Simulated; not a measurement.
Computed with an electronic-structure code, DFT PBE, scalar-relativistic, plane waves, PAW. Settings: cutoff 420 eV, Γ-centred meshes spaced at most about 0.3 Å⁻¹, and about 0.25 Å⁻¹ or finer for metals (2π included), Gaussian smearing. No spin polarisation.

The zero of energy is the elements' standard structures at the same level (O₂ as a molecule); no fitted shifts are applied. The references include grey tin.

These are static total energies at zero pressure. Larger cells and other orderings weren't all tried, so the list isn't exhaustive.

A search for Zn₃SnO₃ gave 7 distinct relaxed structures. Coordination counts O atoms around Sn and Zn (those within 1.25 times the shortest such distance or 1.15 times the sum of covalent radii, 1.27 where that leaves under three; the shortest distance is added where it exceeds 1.18 times the sum of covalent radii; a slash parts the counts of unlike sites). Cells relaxed within their symmetry can be saddle points.

Task: Which structure of Zn₃SnO₃ came out lowest?

Result: The one with space group R3m (No. 160), reached from: a relaxed cell, shaken at random and relaxed again. It has a = 3.276 Å, c = 33.207 Å, 14.7 Å³/atom, no gap on the mesh. Zn on its first site has 4 O at 2.00 Å; around Zn on its second site lie 4 O at 2.00–2.01 Å; around Sn lie 1 O at 2.25 Å and 1 Zn at 2.83 Å; around O on its first site lie 3 Zn at 2.00 Å and 1 Sn at 2.25 Å; 3 more sites not described. Its energy over the elements is −1.13 eV/atom. A negative formation energy is needed for stability but isn't enough: competing phases decide. An observed structure of this formula, if there is one, may be missing.

```
Zn Sn O
1.0
     1.63792    0.94565   11.06895
    -1.63792    0.94565   11.06895
     0.00000   -1.89130   11.06895
Zn Sn O
3 1 3
Direct
  0.66620 0.66620 0.66620
  0.25301 0.25301 0.25301
  0.50569 0.50569 0.50569
  0.42043 0.42043 0.42043
  0.35274 0.35274 0.35274
  0.60603 0.60603 0.60603
  0.19238 0.19238 0.19238
```

Task: How much higher is the P4/mmm structure with 13.1 Å³/atom and coordination Zn 5/6, Sn 2 from 2.8 Å (reached from: Ca3BN3 type (P4/mmm))?

Result: 168 meV/atom. It has no gap on its mesh.

Task: How much higher is the Cm structure with 14.2 Å³/atom and coordination Zn 3, Sn 3 (reached from: Si3P3Rh type (P1), changed on relaxing)?

Result: 153 meV/atom. Its gap on the mesh is 0.23 eV.

Some structure types and database cells were kept out of the candidates from the start, so a known form may be missing.
